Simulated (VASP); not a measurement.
**Gap of CsPbBr3, level by level**

Wanted: bands and gap of CsPbBr3 from one functional after another. The levels: LDA, PBEsol, r2SCAN, TB-mBJ, AM05, HSE06, PBEsol + SOC and TB-mBJ + SOC. LASPH is on for some levels and off for others; the table marks which. The start is a computed cell from the Materials Project.

Calculated with VASP 6.6.1; LDA; plane waves and PAW (Cs_sv, Pb_d, Br), in the first sound run; inputs show where later runs differ.

### 1. The starting structure

It takes space group I4/mcm (No. 140, tetragonal). The conventional cell has a = 8.198 Å, b = 8.198 Å, c = 12.086 Å, α = 90.00°, β = 90.00°, γ = 90.00°. Nearest to Cs lie 12 Br at 3.70 to 4.74 Å. Nearest to Pb lie 6 Br at 3.00 to 3.02 Å. Br has 2 Pb at 3.02 Å and 4 Cs at 4.10 Å nearest. Nearest to Br lie 2 Pb at 3.00 Å and 4 Cs at 3.70 to 4.74 Å. Farther neighbours and most contacts between anions are not listed.

As a file:

```xyz
10
Lattice="-4.0991 4.0991 6.0429 4.0991 -4.0991 6.0429 4.0991 4.0991 -6.0429" Properties=species:S:1:pos:R:3 pbc="T T T"
Cs    0.0000    4.0991    3.0215
Cs    4.0991    0.0000    3.0215
Pb    0.0000    0.0000    0.0000
Pb    0.0000    0.0000    6.0429
Br    0.0000    0.0000    3.0215
Br    0.0000    0.0000    9.0644
Br    1.5127    5.6118    0.0000
Br    2.5864   -1.5127    6.0429
Br    2.5864    1.5127    0.0000
Br    1.5127    2.5864    6.0429
```

### 2. Bands with LDA, k 3×3×3

Levels along the symmetry lines show where the bands peak and cross; KPOINTS_OPT computes them in the converged potential. LDA, the lowest rung, knows the local density alone.

Contents of INCAR:

```
SYSTEM = CsPbBr3
PREC = Accurate
ENCUT = 400
EDIFF = 1E-06
NELM = 100
ISMEAR = 0
SIGMA = 0.02
LREAL = .FALSE.
ALGO = Normal
GGA = CA
NBANDS = 68
LORBIT = 11
LWAVE = .FALSE.
LCHARG = .FALSE.
KPAR = 2
NCORE = 4
```

Contents of POSCAR:

```
CsPbBr3
1.0
   -4.0990709350      4.0990709350      6.0429128800
    4.0990709350     -4.0990709350      6.0429128800
    4.0990709350      4.0990709350     -6.0429128800
Cs Pb Br
2 2 6
Direct
    0.7500000000      0.2500000000      0.5000000000
    0.2500000000      0.7500000000      0.5000000000
    0.0000000000      0.0000000000      0.0000000000
    0.5000000000      0.5000000000      0.0000000000
    0.2500000000      0.2500000000      0.0000000000
    0.7500000000      0.7500000000      0.0000000000
    0.6845199200      0.1845199200      0.8690398400
    0.3154800800      0.8154800800      0.1309601600
    0.1845199200      0.3154800800      0.5000000000
    0.8154800800      0.6845199200      0.5000000000
```

Contents of KPOINTS:

```
Automatic mesh
0
Gamma
3 3 3
0 0 0
```

Contents of KPOINTS_OPT:

```
Line mode
12
Line-mode
Reciprocal
  0.00000000   0.00000000   0.00000000 GAMMA
  0.50000000  -0.50000000   0.00000000 X

  0.50000000  -0.50000000   0.00000000 X
  0.50000000  -0.50000000   0.23006376 Y

  0.50000000  -0.50000000   0.23006376 Y
  0.36503188  -0.36503188   0.36503188 S

  0.36503188  -0.36503188   0.36503188 S
  0.00000000   0.00000000   0.00000000 GAMMA

  0.00000000   0.00000000   0.00000000 GAMMA
  0.50000000   0.50000000  -0.50000000 Z

  0.50000000   0.50000000  -0.50000000 Z
  0.63496812   0.36503188  -0.36503188 S1

  0.63496812   0.36503188  -0.36503188 S1
  0.50000000   0.00000000   0.00000000 N

  0.50000000   0.00000000   0.00000000 N
  0.75000000  -0.25000000  -0.25000000 P

  0.75000000  -0.25000000  -0.25000000 P
  0.76993624   0.23006376  -0.50000000 Y1

  0.76993624   0.23006376  -0.50000000 Y1
  0.50000000   0.50000000  -0.50000000 Z

  0.50000000  -0.50000000   0.00000000 X
  0.75000000  -0.25000000  -0.25000000 P
```

PAW data sets: Cs_sv, Pb_d and Br (PBE family, release 64).

Launch:

```bash
$ mpirun -np 8 vasp_std
```

The program printed:

```text
[banner, memory and clock lines left out]
running    8 mpi-ranks, on    1 nodes
 distrk:  each k-point on    4 cores,    2 groups
 distr:  one band on    4 cores,    1 groups

 POSCAR found type information on POSCAR CsPbBr
 POSCAR found :  3 types and      10 ions
|                                                                             |
|               ----> ADVICE to this user running VASP <----                  |
|                                                                             |
|     You enforced a specific xc type in the INCAR file but a different       |
|     [... a line on the potential file left out ...]
|     I HOPE YOU KNOW WHAT YOU ARE DOING!                                     |
|                                                                             |

 LDA part: xc-table for (Slater(with rela. corr.)+CA(PZ))
 , standard interpolation
 POSCAR, INCAR and KPOINTS ok, starting setup
 FFT: planning ... GRIDC
 FFT: planning ... GRID_SOFT
 FFT: planning ... GRID
 WAVECAR not read
 entering main loop
       N       E                     dE             d eps       ncg     rms          rms(c)
DAV:   1     0.717080433062E+03    0.71708E+03   -0.31008E+04   816   0.923E+02
DAV:   2     0.615175514750E+02   -0.65556E+03   -0.61607E+03   944   0.254E+02
DAV:   3    -0.332177768489E+02   -0.94735E+02   -0.93728E+02  1072   0.118E+02
DAV:   4    -0.371392170141E+02   -0.39214E+01   -0.39086E+01   976   0.302E+01
DAV:   5    -0.373094590644E+02   -0.17024E+00   -0.17009E+00  1112   0.565E+00    0.593E+00
DAV:   6    -0.360972245973E+02    0.12122E+01   -0.14309E+00  1160   0.104E+01    0.321E+00
DAV:   7    -0.359831777513E+02    0.11405E+00   -0.85692E-01  1192   0.372E+00    0.119E+00
DAV:   8    -0.359819172222E+02    0.12605E-02   -0.11876E-01  1096   0.168E+00    0.331E-01
DAV:   9    -0.359782761847E+02    0.36410E-02   -0.13806E-02  1232   0.690E-01    0.101E-01
DAV:  10    -0.359783637614E+02   -0.87577E-04   -0.18908E-03  1040   0.186E-01    0.527E-02
DAV:  11    -0.359784522840E+02   -0.88523E-04   -0.24661E-04  1208   0.765E-02    0.202E-02
DAV:  12    -0.359784501609E+02    0.21231E-05   -0.14661E-05  1200   0.167E-02    0.886E-03
DAV:  13    -0.359784500724E+02    0.88488E-07   -0.12837E-06   732   0.429E-03
   1 F= -.35978450E+02 E0= -.35978450E+02  d E =-.341683E-21
 Start KPOINTS_OPT (optional k-point list driver)
k-point batch [1-6\132]
       N       E                     dE             ncg
DAV:   1     0.936454359800E+02   -0.17668E+04      816
DAV:   2    -0.377026411711E+04   -0.38639E+04      924
DAV:   3    -0.433487635801E+04   -0.56461E+03     1056
DAV:   4    -0.435973453439E+04   -0.24858E+02      944
DAV:   5    -0.436079348622E+04   -0.10590E+01     1144
DAV:   6    -0.436084191625E+04   -0.48430E-01     1112
DAV:   7    -0.436084360627E+04   -0.16900E-02     1176
DAV:   8    -0.436084361674E+04   -0.10475E-04     1072
DAV:   9    -0.436084361686E+04   -0.12025E-06      696
[...]
k-point batch [127-132\132]
       N       E                     dE             ncg
DAV:   1     0.581032334747E+02   -0.83678E+04      816
DAV:   2    -0.380672647083E+04   -0.38648E+04      916
DAV:   3    -0.435128400266E+04   -0.54456E+03     1080
DAV:   4    -0.437554513191E+04   -0.24261E+02      992
DAV:   5    -0.437655568674E+04   -0.10106E+01     1084
DAV:   6    -0.437660287032E+04   -0.47184E-01     1168
DAV:   7    -0.437660401372E+04   -0.11434E-02     1144
DAV:   8    -0.437660403853E+04   -0.24818E-04     1152
DAV:   9    -0.437660403867E+04   -0.13647E-06      664
```

It took 3.2 min on 8 MPI ranks of Intel Xeon Platinum 8488C (Sapphire Rapids), shared host; peak memory 2.1 GiB.

Lines that name or quote the potential files are left out of all logs, and their timing lines are given in words.

From OUTCAR (step 2):

```text
ion  position               nearest neighbor table
   1  0.750  0.250  0.500-
   2  0.250  0.750  0.500-
   3  0.000  0.000  0.000-   7 3.00   8 3.00   9 3.00  10 3.00   5 3.02   6 3.02
   4  0.500  0.500  0.000-   7 3.00   8 3.00  10 3.00   9 3.00   5 3.02   6 3.02
   5  0.250  0.250  0.000-   3 3.02   4 3.02
   6  0.750  0.750  0.000-   3 3.02   4 3.02
   7  0.685  0.185  0.869-   3 3.00   4 3.00
   8  0.315  0.815  0.131-   3 3.00   4 3.00
   9  0.185  0.315  0.500-   4 3.00   3 3.00
  10  0.815  0.685  0.500-   3 3.00   4 3.00

  LATTYP: Found a body centered tetragonal cell.
 ALAT       =     8.1981418700
 C/A-ratio  =     1.4742152492

 Subroutine GETGRP returns: Found 16 space group operations
 (whereof  8 operations were pure point group operations)

The static configuration has the point symmetry C_4h.
 The point group associated with its full space group is D_4h.

 Found      6 irreducible k-points:

   k-points           NKPTS =      6   k-points in BZ     NKDIM =      6   number of bands    NBANDS=     68

   dimension x,y,z NGX =    56 NGY =   56 NGZ =   56
   dimension x,y,z NGXF=   112 NGYF=  112 NGZF=  112

   ENCUT  =  400.0 eV  29.40 Ry    5.42 a.u.  13.66 13.66 13.66*2*pi/ulx,y,z

   NELECT =      88.0000    total number of electrons

 k-points in reciprocal lattice and weights: Automatic mesh
   0.00000000  0.00000000  0.00000000       0.037
   0.33333333 -0.00000000  0.00000000       0.296
   0.33333333  0.33333333  0.00000000       0.296
  -0.33333333  0.33333333  0.00000000       0.148
  -0.33333333  0.33333333  0.33333333       0.148
  -0.33333333 -0.33333333  0.33333333       0.074

 average (electrostatic) potential at core
       1 -49.6000       2 -49.6000       3 -96.2108       4 -96.2108       5 -64.1197
       6 -64.1197       7 -64.0979       8 -64.0979       9 -64.0979      10 -64.0979

 E-fermi :   0.5894

 k-point     1 :       0.0000    0.0000    0.0000
  band No.  band energies     occupation
    ...
     40      -1.0170      2.00000
     41      -0.9612      2.00000
     42      -0.8444      2.00000
     43      -0.8444      2.00000
     44       0.4603      2.00000
     45       2.1205      0.00000
     46       2.4678      0.00000
     47       2.4678      0.00000
     48       3.8348      0.00000
     49       4.8804      0.00000
    ...

 k-point     2 :       0.3333   -0.0000    0.0000
  band No.  band energies     occupation
    ...
     40      -1.0509      2.00000
     41      -0.9710      2.00000
     42      -0.9359      2.00000
     43      -0.7668      2.00000
     44      -0.4129      2.00000
     45       3.1822      0.00000
     46       3.2643      0.00000
     47       3.4346      0.00000
     48       4.4268      0.00000
     49       4.9132      0.00000
    ...

 k-point     3 :       0.3333    0.3333    0.0000
  band No.  band energies     occupation
    ...
     40      -1.0927      2.00000
     41      -1.0540      2.00000
     42      -0.9283      2.00000
     43      -0.6398      2.00000
     44      -0.6320      2.00000
     45       2.9228      0.00000
     46       3.4650      0.00000
     47       3.6281      0.00000
     48       4.6815      0.00000
     49       4.7091      0.00000
    ...

  Total       -4.4902986     -4.4902986     -5.2043365      0.0000000      0.0000000      0.0000000
  in kB      -17.7136727    -17.7136727    -20.5304637      0.0000000      0.0000000      0.0000000
  external PRESSURE =     -18.6526030 kB  Pullay stress =       0.0000000 kB

  energy-cutoff  :      400.00
  volume of cell :      406.14
      direct lattice vectors                 reciprocal lattice vectors
    -4.099070935  4.099070935  6.042912880     0.000000000  0.121978860  0.082741554
     4.099070935 -4.099070935  6.042912880     0.121978860  0.000000000  0.082741554
     4.099070935  4.099070935 -6.042912880     0.121978860  0.121978860  0.000000000

 POSITION                                       TOTAL-FORCE (eV/Angst)
 -----------------------------------------------------------------------------------
      0.00000      4.09907      3.02146        -0.000000      0.000000      0.000000
      4.09907      0.00000      3.02146        -0.000000      0.000000      0.000000
      0.00000      0.00000      0.00000        -0.000000      0.000000      0.000000
      0.00000      0.00000      6.04291        -0.000000      0.000000      0.000000
      0.00000      0.00000      3.02146        -0.000000      0.000000      0.000000
      0.00000      0.00000      9.06437        -0.000000      0.000000      0.000000
      1.51272      5.61179      0.00000         0.014044      0.014044     -0.000000
      2.58635     -1.51272      6.04291        -0.014044     -0.014044      0.000000
      2.58635      1.51272      0.00000        -0.014044      0.014044      0.000000
      1.51272      2.58635      6.04291         0.014044     -0.014044      0.000000
 -----------------------------------------------------------------------------------
    total drift:                               -0.000000     -0.000000      0.000000

  FREE ENERGIE OF THE ION-ELECTRON SYSTEM (eV)
  ---------------------------------------------------
  free  energy   TOTEN  =       -35.9784500724 eV

  energy  without entropy=      -35.9784500724  energy(sigma->0) =      -35.97845007

 total charge
# of ion       s       p       d       tot
------------------------------------------
    1        1.888   4.665   0.019   6.573
    2        1.888   4.665   0.019   6.573
    3        1.484   0.457   9.844  11.785
    4        1.484   0.457   9.844  11.785
    5        1.602   3.204   0.006   4.812
    6        1.602   3.204   0.006   4.812
    7        1.603   3.210   0.007   4.820
    8        1.603   3.210   0.007   4.820
    9        1.603   3.210   0.007   4.820
   10        1.603   3.210   0.007   4.820
--------------------------------------------------
tot         16.363  29.491  19.765  65.620

[... 3 further parts left out ...]
```

Spin-orbit coupling is off here; with elements this heavy it splits and shifts levels by tenths of an eV or more. The PAW data sets were made with PBE, though LDA sets exist; this is a small mismatch.

This step gave:

```
SCF cycles                        : 13
electrons                         : 88
bands                             : 68
irreducible k-points              : 6
symmetry operations               : 16
free energy (TOTEN)               : -35.98 eV
Fermi energy                      : 0.5894 eV
pressure                          : -1.865 GPa
metallic                          : no
least gap on mesh and path        : 1.660 eV
least direct gap on mesh and path : 1.660 eV
valence top at k                  : 0, 0, 0
conduction bottom at k            : 0, 0, 0
least direct gap at k             : 0, 0, 0
```

The electronic bands at the labelled points (eV, zero at the valence-band top; v1 is the highest filled band, c1 the lowest empty one):

```
          point     v4     v3     v2     v1    c1    c2    c3    c4
              Γ  -1.42  -1.30  -1.30   0.00  1.66  2.01  2.01  3.37
0.55 of the way  -1.47  -1.30  -1.29  -0.49  1.92  2.16  3.57  3.75
              X  -1.51  -1.29  -1.22  -0.63  2.11  2.26  2.72  4.72
0.45 of the way  -1.55  -1.32  -1.19  -0.74  2.15  2.46  2.81  4.64
              Y  -1.50  -1.42  -1.05  -0.88  2.29  2.47  3.62  3.86
0.45 of the way  -1.48  -1.47  -0.98  -0.91  2.36  2.54  3.39  4.09
              S  -1.49  -1.47  -0.96  -0.92  2.39  2.82  2.93  4.53
0.55 of the way  -1.45  -1.34  -1.26  -0.54  1.88  2.72  2.89  3.87
              Γ  -1.42  -1.30  -1.30   0.00  1.66  2.01  2.01  3.37
0.45 of the way  -1.39  -1.39  -1.28  -0.40  2.15  2.15  3.09  3.72
              Z  -1.46  -1.46  -1.01  -0.54  2.34  2.34  2.54  4.51
0.45 of the way  -1.47  -1.45  -0.99  -0.65  2.45  2.48  2.51  4.57
             S1  -1.49  -1.47  -0.96  -0.92  2.39  2.82  2.93  4.53
0.55 of the way  -1.52  -1.46  -1.16  -1.04  2.80  3.24  3.37  3.99
              N  -1.47  -1.47  -1.16  -1.16  3.52  3.52  3.67  3.67
0.55 of the way  -1.42  -1.42  -1.17  -1.17  2.81  2.81  3.62  3.62
              P  -1.46  -1.46  -1.07  -1.07  2.49  2.49  3.64  3.64
0.55 of the way  -1.54  -1.35  -1.15  -0.94  2.50  2.58  2.88  4.54
             Y1  -1.50  -1.42  -1.05  -0.88  2.29  2.47  3.62  3.86
0.45 of the way  -1.47  -1.46  -0.95  -0.79  2.38  2.45  2.93  4.57
              Z  -1.46  -1.46  -1.01  -0.54  2.34  2.34  2.54  4.51
      jump to X  -1.51  -1.29  -1.22  -0.63  2.11  2.26  2.72  4.72
0.45 of the way  -1.52  -1.33  -1.19  -0.81  2.32  2.53  2.66  4.69
              P  -1.46  -1.46  -1.07  -1.07  2.49  2.49  3.64  3.64
```

Of the projections kept (Cs, Pb, Br), the largest for each band there; the rest of the weight can lie on other orbitals:

```
point       v4       v3       v2       v1       c1       c2       c3       c4
    Γ  Br 0.97  Br 1.00  Br 1.00  Br 0.69  Pb 0.83  Pb 0.75  Pb 0.75  Br 0.51
    X  Br 0.98  Br 0.99  Br 0.83  Br 0.73  Pb 0.76  Pb 0.75  Pb 0.71  Pb 0.51
    Y  Br 0.98  Br 0.99  Br 0.79  Br 0.79  Pb 0.75  Pb 0.73  Pb 0.61  Pb 0.59
    S  Br 0.97  Br 0.95  Br 0.77  Br 0.82  Pb 0.74  Pb 0.68  Pb 0.66  Pb 0.52
    Γ  Br 0.97  Br 1.00  Br 1.00  Br 0.69  Pb 0.83  Pb 0.75  Pb 0.75  Br 0.51
    Z  Br 0.98  Br 0.98  Br 0.83  Br 0.75  Pb 0.74  Pb 0.74  Pb 0.74  Cs 0.45
```

The gap is 1.66 eV, direct at Γ.

[end of part 1 of 5]

[Lines on the potential files, build, host, timing and source positions are cut from VASP's logs without a mark.]

[Logs are printed without paths, hosts, clocks, repeated set-up lines and the standing remarks that a program may print on its own settings, such as how far it seeks lower states.]

[Hosts, paths, dates, database ids (printed as entryN), source tags and the programs' standing remarks are cut or masked in the printed files.]

[A measured line is paired with the nearest computed mode of its activity, which favours agreement.]

[In band tables of VASP the shares of atoms and orbitals are scaled to a sum of 1 inside the atoms' spheres.]
